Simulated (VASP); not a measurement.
Here is a VASP 6.6.1 calculation.

INCAR

```
SYSTEM = Mg2ZnO3
  PREC = Normal
  ENCUT = 520
  EDIFF = 1E-4
  ISMEAR = 0
  SIGMA = 0.15
  LREAL = .FALSE.
  LASPH = .TRUE.
  NELM = 60
  ALGO = Fast
  ISIF = 3
  LWAVE = .FALSE.
  LCHARG = .FALSE.
  GGA = PE
  IBRION = 2
  NSW = 24
  EDIFFG = -0.08
```

KPOINTS

```
regular mesh
0
G
  5 5 5
  0 0 0
```

The input POSCAR:

```
Mg2ZnO3
1.0
   -1.5626086300      2.2115324800      4.6878258900
    1.5626086300     -2.2115324800      4.6878258900
    1.5626086300      2.2115324800     -4.6878258900
Mg Zn O
2 1 3
Direct
    0.3333000000      0.3333000000      0.0000000000
    0.6667000000      0.6667000000      0.0000000000
    0.0000000000      0.0000000000      0.0000000000
    0.1667000000      0.6667000000      0.5000000000
    0.8333000000      0.3333000000      0.5000000000
    0.5000000000      0.0000000000      0.5000000000
```

Potentials or basis: VASP PAW PBE potentials, release 64 (Mg, Zn, O).

Command:

```bash
$ cat potpaw_PBE.64/Mg/POTCAR potpaw_PBE.64/Zn/POTCAR potpaw_PBE.64/O/POTCAR > POTCAR
$ mpirun -np 1 vasp_std > vasp.out
```

(1) What does it give for the band gap on the k mesh?

(2) Predict the relaxed volume.

(3) What does it give for the relaxed cell?

## Answers

(1) 2.72 eV, indirect (least direct gap 3.31 eV).

(2) 9.77 Å³/atom.

(3) a = 5.230 Å, b = 5.230 Å, c = 5.230 Å, α = 146.35°, β = 131.76°, γ = 60.10°.

Caveat: the k mesh is coarse (spacing up to 0.49 Å⁻¹), so the values aren't converged; an odd mesh through Γ misses points on the zone boundary, where band edges often lie.

Run time: the PBE cell relaxation behind this (6 atoms in its input) took 94 s of wall time on one MPI rank of Intel Xeon Platinum 8488C (Sapphire Rapids). The host was shared with other jobs.
